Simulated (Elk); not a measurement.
A metal with nuclear charge 11.46 (Na–Mg)

The nuclei carry fractional charges, and the cell as many electrons: an alchemical model of alloying.

Elk 11.2.3 (with local patches), all-electron APW+lo, PBE, scalar-relativistic bands, R·Kmax = 7.5, lmax = 8, energies extrapolated to zero smearing, Fermi–Dirac smearing of 0.054 eV, spheres of 2.60 bohr, meshes bcc 14×14×14, fcc 13×13×13, hcp 13×13×7; all structures at 30.51 Å³/atom, hcp at c/a = 1.62. For eight real non-magnetic metals such differences agreed with a second LAPW code within 2 meV/atom on the same meshes, but the meshes themselves leave up to 10 meV/atom. N(EF) comes from the interpolated density of states. The volume was set, not relaxed.

```csv
structure,"E − E(bcc, no spin) (meV/atom)","N(EF), interpolated DOS (states/eV/atom)"
bcc,0.0,?
fcc,1.3,?
hcp,-2.6,0.54
```

**Question.** Give the missing entry: row "fcc", column "N(EF), interpolated DOS (states/eV/atom)".

**Answer.** 0.46.

**Question.** Give the missing entry: row "bcc", column "N(EF), interpolated DOS (states/eV/atom)".

**Answer.** 0.51.

Timing: 3 timed runs behind this took 7.2 to 20 s of wall time each, on one thread of Arm Neoverse V1. Launch command: `OMP_NUM_THREADS=1 elk`. The hosts were shared with other jobs, which can slow a run.
